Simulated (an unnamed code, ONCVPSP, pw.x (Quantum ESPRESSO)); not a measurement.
**From atom to crystal: ONCV potential for tungsten**

```
Element                 : W
Generator               : ONCVPSP 4.0.1.1 (patched build)
Type                    : optimised norm-conserving Vanderbilt (ONCV)
Functional              : PBE
Relativity              : scalar-relativistic
Frozen core             : [Kr] 4d10 4f14
Valence charge          : 14
Reference configuration : 5s2 5p6 5d4 6s2
Partial waves           : 5s+6s: rc 1.75 bohr, ncon 3, nbas 8, qcut 7.7 1/bohr, 2 projectors; 5p: rc 1.80 bohr, ncon 4, nbas 7, qcut 8.7 1/bohr, 3 projectors, debl 2.6 Ha; 5d: rc 1.65 bohr, ncon 5, nbas 9, qcut 5 1/bohr, 2 projectors, debl 2 Ha
Local potential         : polynomial inside 1.30 bohr (lpopt 4, dvloc0 0 Ha)
Core correction         : none
```

Crystal test: bcc W in pw.x 7.5, no spin, 14³ k-points, Fermi–Dirac smearing 0.01 Ry, cutoffs 70/280 Ry. The reference is all-electron LAPW (unnamed code) with the same functional, mesh and smearing; V0 and B0 come from Birch–Murnaghan fits to the pressures at five volumes. Errors are pseudo minus all-electron; Δ is the rms difference of the E(V) curves that follow from these fits, minima aligned, over ±6 % about the mean V0. Mesh and smearing are coarse, so the numbers serve the comparison and aren't converged zero-temperature values; the lattice is a test structure that the element need not adopt.

```csv
V (Å³/atom),P all-electron (GPa),P pseudo (GPa)
15.323,17.51,13.87
15.727,8.35,5.07
16.130,0.30,-2.67
16.533,-6.79,-9.47
16.936,-13.02,-15.46
```

All-electron: a0 = 3.184 Å (V0 = 16.15 Å³/atom), B0 = 300.6 GPa.

Pseudopotential: mean pressure error (GPa): -3.00; a0 (Å): 3.174; a0 error (%): -0.33; B0 error (%): +0.1; Δ (meV/atom): 10.6.

Task: At the middle volume, how do free energy and pressure move when the wave cutoff is lowered (ecutrho kept at four times it)?

Result:

```tsv
cutoff (Ry)	shift of F (meV/atom)	shift of P (GPa)
32	+994.2	-29.99
42	+195.0	-9.73
56	+10.8	-0.97
```

The run at the middle volume (104 k-points, 8 iterations) took about 13 s on one core of a shared host (Intel(R) Xeon(R) 6975P-C, 192 threads, 756 GiB, load 88).
